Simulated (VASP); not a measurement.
# LaP in VASP: one cell, several levels of theory

LaP (rocksalt), under +1.0 % biaxial strain in x and y, free along z is computed at one geometry. Runs: PBE, r2SCAN.

Program: VASP 6.6.1. PAW datasets, plane waves. Computed at 0 K without zero-point motion; spin polarisation is off.

## (1) The system as given

The cell comes from an earlier relaxation with r2SCAN in another program, then strained, with the atoms relaxed again.

It is tetragonal, I4/mmm (No. 139); conventional cell a = 4.339 Å, c = 6.051 Å, 28.48 Å³ an atom. Near La stand 6 P at 3.03–3.07 Å; near P stand 6 La at 3.03–3.07 Å.

Coordinates:

```cif
data_structure
_symmetry_space_group_name_H-M 'P 1'
_symmetry_Int_Tables_number 1
_cell_length_a 4.3089
_cell_length_b 4.3089
_cell_length_c 4.3386
_cell_angle_alpha 59.772
_cell_angle_beta 59.772
_cell_angle_gamma 60.456
_cell_volume 56.95
loop_
_atom_site_label
_atom_site_type_symbol
_atom_site_fract_x
_atom_site_fract_y
_atom_site_fract_z
_atom_site_occupancy
La1 La 0.00000 0.00000 0.00000 1
P1 P 0.50000 0.50000 0.50000 1
```

## (2) PBE

INCAR reads:

```
ENCUT = 520.000000
SIGMA = 0.020000
EDIFF = 1.00e-07
GGA = PE
PREC = Accurate
IBRION = -1
ISIF = 2
ISMEAR = -1
NBANDS = 15
NELM = 120
NSW = 0
LASPH = .TRUE.
LCHARG = .TRUE.
LELF = .TRUE.
LWAVE = .FALSE.
LREAL = .FALSE.
```

KPOINTS reads:

```
KPOINTS created by Atomic Simulation Environment
0
Gamma
8 8 8
0 0 0
```

KPOINTS_OPT reads:

```
special points
7
Reciprocal
0.0000000000 0.0000000000 0.0000000000 1
0.5000000000 0.0000000000 0.5000000000 1
0.6250000000 0.2500000000 0.6250000000 1
0.3750000000 0.3750000000 0.7500000000 1
0.5000000000 0.5000000000 0.5000000000 1
0.5000000000 0.2500000000 0.7500000000 1
0.5000000000 0.5000000000 0.0000000000 1
```

POSCAR reads:

```
La P
 1.0000000000000000
     0.0000000000000000    3.0678185434000000    3.0256864926999998
     3.0678185434000000    0.0000000000000000    3.0256864926999998
     3.0678185434000000    3.0678185434000000    0.0000000000000000
 La  P
   1   1
Cartesian
  0.0000000000000000  0.0000000000000000  0.0000000000000000
  3.0678185433999996  3.0678185433999996  3.0256864926999998
```

The run uses the recommended PBE PAW datasets (16 valence electrons a neutral cell).

Started as:

```console
$ mpirun -np 1 vasp_std
```

## (3) Single point with r2SCAN

INCAR reads:

```
ENCUT = 520.000000
SIGMA = 0.020000
EDIFF = 1.00e-07
ALGO = Normal
METAGGA = R2SCAN
PREC = Accurate
IBRION = -1
ISIF = 2
ISMEAR = -1
NBANDS = 15
NELM = 120
NSW = 0
LASPH = .TRUE.
LCHARG = .FALSE.
LWAVE = .FALSE.
LREAL = .FALSE.
```

KPOINTS is that of step 2.

KPOINTS_OPT is that of step 2.

POSCAR is that of step 2.

Q: Predict the outcome of this session. Wanted: for each run, gap; pressure.

As calculated:

| level | gap (eV) | pressure (GPa) |
| --- | --- | --- |
| PBE | -0.11 | -1.92 |
| r2SCAN | 0.12 | -1.43 |

A negative gap is an overlap of bands.

In words: The gap runs from -0.11 eV (PBE) to 0.12 eV (r2SCAN). Spin-orbit coupling is left out, though the cell holds La (Z = 57); in an element this heavy it can shift bands and gaps by tenths of an eV.

Wall-clock times with 2 atoms in the input: PBE single point, 49 s; r2SCAN single point, 2.4 min. They ran on one MPI rank of Intel Xeon Platinum 8488C. The times give a sense of scale, and aren't a controlled comparison. The hosts were shared with other jobs, which can slow a run.
